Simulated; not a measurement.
All numbers below come from DFT PBE, scalar-relativistic, plane waves, PAW. All cells share a 420 eV cutoff and Γ-centred k meshes spaced about 0.3 Å⁻¹ or finer (0.25 for metals, 2π included). No spin polarisation.

Temperature and zero-point effects are left out.

Two relaxed structures of Ag₃Sb₂:

A.

```cif
data_structure
_symmetry_space_group_name_H-M 'P4_2/mcm'
_symmetry_Int_Tables_number 132
_cell_length_a 6.3318
_cell_length_b 6.3318
_cell_length_c 6.6607
_cell_angle_alpha 90.000
_cell_angle_beta 90.000
_cell_angle_gamma 90.000
_cell_volume 267.04
loop_
_atom_site_label
_atom_site_type_symbol
_atom_site_symmetry_multiplicity
_atom_site_Wyckoff_symbol
_atom_site_fract_x
_atom_site_fract_y
_atom_site_fract_z
_atom_site_occupancy
Ag1 Ag 4 i 0.76780 0.76780 0.00000 1
Ag2 Ag 2 d 0.50000 0.50000 0.25000 1
Sb1 Sb 4 e 0.00000 0.50000 0.75000 1
```

B.

```cif
data_structure
_symmetry_space_group_name_H-M 'Pnnm'
_symmetry_Int_Tables_number 58
_cell_length_a 6.4499
_cell_length_b 7.3179
_cell_length_c 4.9522
_cell_angle_alpha 90.000
_cell_angle_beta 90.000
_cell_angle_gamma 90.000
_cell_volume 233.74
loop_
_atom_site_label
_atom_site_type_symbol
_atom_site_symmetry_multiplicity
_atom_site_Wyckoff_symbol
_atom_site_fract_x
_atom_site_fract_y
_atom_site_fract_z
_atom_site_occupancy
Ag1 Ag 4 g 0.57526 0.31667 0.00000 1
Ag2 Ag 2 c 0.00000 0.50000 0.00000 1
Sb1 Sb 4 g 0.24179 0.03316 0.00000 1
```

Question: Which form is favoured at zero pressure, and by what margin per atom?

Answer: A is lower, by 27 meV/atom. A has space group P4_2/mcm (No. 132), 26.7 Å³/atom and no gap on its mesh; B has space group Pnnm (No. 58), 23.4 Å³/atom and no gap. Counting Sb atoms around Ag (those within 1.25 times the shortest such distance or 1.15 times the sum of covalent radii), A and B both have Ag 4. The lower one is the more open, so pressure narrows the difference. Even the lower one lies +0.15 eV/atom against the reference forms of the elements (uncorrected), so neither is stable at this level. Both come from trial cells of a structure search, whose lowest cell (C2/m, 24.0 Å³/atom) lies 56 meV/atom below the lower of the two.

The k mesh leaves some 4 meV/atom of noise in the energy of each metallic cell. These runs have no spin–orbit coupling, which can matter for Sb. Cells relaxed within their symmetry can be saddle points. Some types were kept out of the candidates beforehand, so the set may lack a known form.

Time and hardware: 3 of the runs behind this (PBE cell relaxation; inputs of 5 to 10 atoms) needed 11 to 18 min of wall time each, on 1 to 4 threads of Arm Neoverse N1. Launch command of the longest: `dft run input.yaml --threads 4 --pin off --max-ram 10240MiB --backend cpu --events-out ev --progress --plain --runs-dir out`. The hosts were shared with other jobs. The program was a development build.
